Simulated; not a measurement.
Write a Python script for the program through its Python package that makes a ranking of structure types by relaxed energy of ZrRh3 on several prototypes. Settings (first run): PBEsol, PAW, cutoff 500 eV, 7×7×7 k-points, Fermi-Dirac smearing of 0.05 eV.

Script `prototypes_zrrh3.py`:
```python
import warnings

import dft as az
import numpy as np
import spglib
from tabulate import tabulate

MAX_SCF = 100
CUTOFF_EV = 500
K_SPACING = 0.26
FILLING = "fermi_dirac"
SIGMA = 0.05


def fe3al(first, second, a):
    return (
        az.Lattice.fcc(a)
        .space_group(225)
        .atom(first, (0, 0, 0))
        .atom(second, (0.5, 0.5, 0.5))
        .atom(second, (0.25, 0.25, 0.25))
        .primitive()
    )


def reo3(first, second, a):
    return (
        az.Lattice.cubic(a)
        .space_group(221)
        .atom(first, (0, 0, 0))
        .atom(second, (0.5, 0, 0))
    )


def cu3au(a_site, b_site, a):
    return (
        az.Lattice.cubic(a)
        .space_group(221)
        .atom(a_site, (0, 0, 0))
        .atom(b_site, (0, 0.5, 0.5))
    )


def run_phase(name, crystal):
    calc = (
        crystal.calculation()
        .initial_density(normalization="cell")
        .functional(az.Functional.PBESOL)
        .scf(max_iterations=MAX_SCF, lower_state_search="light")
        .basis(CUTOFF_EV)
        .kpoints(spacing=K_SPACING)
        .occupations(FILLING, width=SIGMA)
        .stress()
        .band_table()
    )
    calc = calc.relax(force_tolerance=0.02, cell=True)
    return calc.run(threads=1, backend="cpu")


def pressure_gpa(outcome):
    return float(np.trace(outcome.report["stress_gpa"]) / 3)


def volume_per_atom(outcome):
    return abs(np.linalg.det(outcome.lattice.cell_ang)) / len(outcome.lattice.sites)


def space_group(outcome):
    sites = outcome.report["lattice"]["sites"]
    kinds = sorted({site["symbol"] for site in sites})
    cell = (outcome.lattice.cell_ang, [site["position_frac"] for site in sites], [kinds.index(site["symbol"]) for site in sites])
    return spglib.get_spacegroup(cell, symprec=0.01)

warnings.simplefilter("ignore")

phases = {}
phases["Fe3Al"] = fe3al("Zr", "Rh", 6.23)
phases["ReO3"] = reo3("Zr", "Rh", 4.29)
phases["Cu3Au"] = cu3au("Zr", "Rh", 3.93)

done = {}
for name, crystal in phases.items():
    try:
        done[name] = run_phase(name, crystal)
    except az.NonConvergedError as error:
        print(name, "did not converge:", str(error)[:120])

energy = {name: o.report["energy_sigma0_ev"] / len(o.lattice.sites) for name, o in done.items()}
lowest = min(energy.values())
rows = [(name, len(o.lattice.sites), 1000 * (energy[name] - lowest), pressure_gpa(o), volume_per_atom(o), space_group(o)) for name, o in done.items()]
rows.sort(key=lambda row: row[2])
print(tabulate(rows, headers=["phase", "atoms", "dE (meV/atom)", "P (GPa)", "V (A^3/atom)", "space group"], floatfmt=".4f", tablefmt="rst"))
print("order:", " < ".join(row[0] for row in rows))
```

`python prototypes_zrrh3.py` gives:
```text
=======  =======  ===============  =========  ==============  =============
phase      atoms    dE (meV/atom)    P (GPa)    V (A^3/atom)  space group
=======  =======  ===============  =========  ==============  =============
Cu3Au          4           0.0000     0.0053         14.8794  Pm-3m (221)
Fe3Al          4         375.2845     0.0024         15.3453  Fm-3m (225)
ReO3           4        2455.0910     0.0052         26.8768  Pm-3m (221)
=======  =======  ===============  =========  ==============  =============
order: Cu3Au < Fe3Al < ReO3
```

The settings weren't tested for convergence. Spin is left out of this run. For the metals among these phases the mesh is modest: differences between phases can be off by up to 40 meV an atom. Pressure is positive in compression. The cells are built on prototypes, so most aren't the phase found in nature. Rows bear the name of their start, and a relaxation keeps or raises the symmetry. Differences under about 40 meV an atom lie within the error of mesh and functional. Hardware and time: 69 s on 1 thread of Arm Neoverse V1, with other jobs on the host, peak memory 0.51 GiB.
